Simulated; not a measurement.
The elements of this relaxed trial crystal are hidden behind letters.

```
lattice vectors (Å)
   5.1319    0.0000    0.0000
   0.0000    5.1319    0.0000
   0.0000    0.0000    4.5897
fractional positions
X 0.1593 0.3372 0.3066
X 0.8407 0.6628 0.3066
X 0.3372 0.8407 0.6934
X 0.6628 0.1593 0.6934
X 0.5000 0.5000 0.0000
X 0.0000 0.0000 0.0000
Z 0.0000 0.0000 0.5000
```

Theory: DFT PBE, scalar-relativistic, plane waves, PAW. Plane waves to 420 eV, a 6×6×8 mesh through Γ for the 7-atom cell and 0.10 eV Gaussian smearing; no spin polarisation.

| Property | Result |
| --- | --- |
| Space group | P-4 (No. 81) |
| Conventional cell | a = 5.132 Å, c = 4.590 Å |
| Volume per atom | 17.27 Å³ |
| Density | 2.46 g/cm³ |
| Energy over the elements | +0.43 eV/atom |
| Gap on the 6×6×8 mesh of the 7-atom cell | 0 eV (a metal) |

Energies are uncorrected and count from the elements' standard states at the same level.

Q: X is a p-block element of period 3 and Z is a p-block element of period 2. Which elements are they?

A: X = Si, Z = B, so the formula is Si6B. Density times volume gives a mean mass of 2.46 × 17.27/1.6605 = 25.6 u per atom, and this set has 25.6 u. Among the elements that the hints allow, noble gases aside, only these give it. Si on a site of symmetry 1 has 1 B at 2.11 Å and 3 Si at 2.34–2.39 Å; around Si on a site of symmetry -4 lie 4 Si at 2.39 Å; B is surrounded by 4 Si at 2.11 Å and 2 Si at 2.29 Å; 1 more site not described.

The cell is a metal run without spin; a magnetic state may lie lower. Symmetry constrained the relaxation, so the result can be a saddle point. Another cell of the same search, in R-3, lies 300 meV/atom lower, so this cell isn't the stable form at this level.

Timing: 3 of the runs behind this (PBE cell relaxation; inputs of 7 to 14 atoms) took 17 to 41 s of wall time each, on one thread of AMD EPYC 9R45 (Zen 5). Launch command: `dft run input.yaml --threads 1 --pin off --max-ram 2560MiB --backend cpu --events-out ev --progress --plain --runs-dir out`. The hosts were shared with other jobs. The program was a development build.
